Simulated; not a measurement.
The elements of this relaxed trial crystal are hidden behind letters.

```
lattice vectors (Å)
   1.9920    1.1501   16.2777
  -1.9920    1.1501   16.2777
   0.0000   -2.3002   16.2777
fractional positions
X 0.9757 0.9757 0.9757
X 0.6271 0.6271 0.6271
X 0.0243 0.0243 0.0243
X 0.3729 0.3729 0.3729
Z 0.2263 0.2263 0.2263
Z 0.5774 0.5774 0.5774
Z 0.1755 0.1755 0.1755
Z 0.8245 0.8245 0.8245
Z 0.7737 0.7737 0.7737
Z 0.4226 0.4226 0.4226
```

Level of theory: DFT PBE, scalar-relativistic, plane waves, PAW. Settings of the last relaxation (10-atom cell): 420 eV, 12×12×12 k points, Gaussian smearing of 0.01 eV, no spin polarisation.

- Space group: R-3m (No. 166)
- Conventional cell: a = 3.984 Å, c = 48.833 Å
- Volume per atom: 22.38 Å³
- Density: 4.07 g/cm³
- Energy over the elements: +0.017 eV/atom
- Gap on the 12×12×12 mesh of the 10-atom cell: 0.32 eV

Energies are uncorrected and count from the elements' standard states at the same level.

Problem. X is a p-block element of period 3 and Z is a p-block element of period 4. Which elements are they?

Solution. X = Si, Z = Ge, so the formula is Si2Ge3. Density times volume gives a mean mass of 4.07 × 22.38/1.6605 = 54.9 u per atom, and this set has 54.8 u. Among the elements that the hints allow, noble gases aside, only these give it. Si on its first site has 4 Si at 2.38–2.42 Å; Si on its second site has 3 Si at 2.42 Å and 1 Ge at 2.43 Å; Ge on its first site has 4 Ge at 2.46–2.48 Å; 2 more sites not described.

Kohn–Sham gaps at this level usually fall short of measured ones. Symmetry constrained the relaxation, so the result can be a saddle point. Small gaps are read on the mesh alone, and bands can cross between its points.

Timing: of two of the runs behind this (PBE cell relaxation; inputs of 10 atoms), the shorter took 29 s of wall time and the longer 4.8 min, on one thread of Intel Xeon 6975P-C (Granite Rapids). Launch command: `dft run input.yaml --threads 1 --pin off --max-ram 2560MiB --backend cpu --events-out ev --progress --plain --runs-dir out`. The hosts were shared, and the program was a development build.
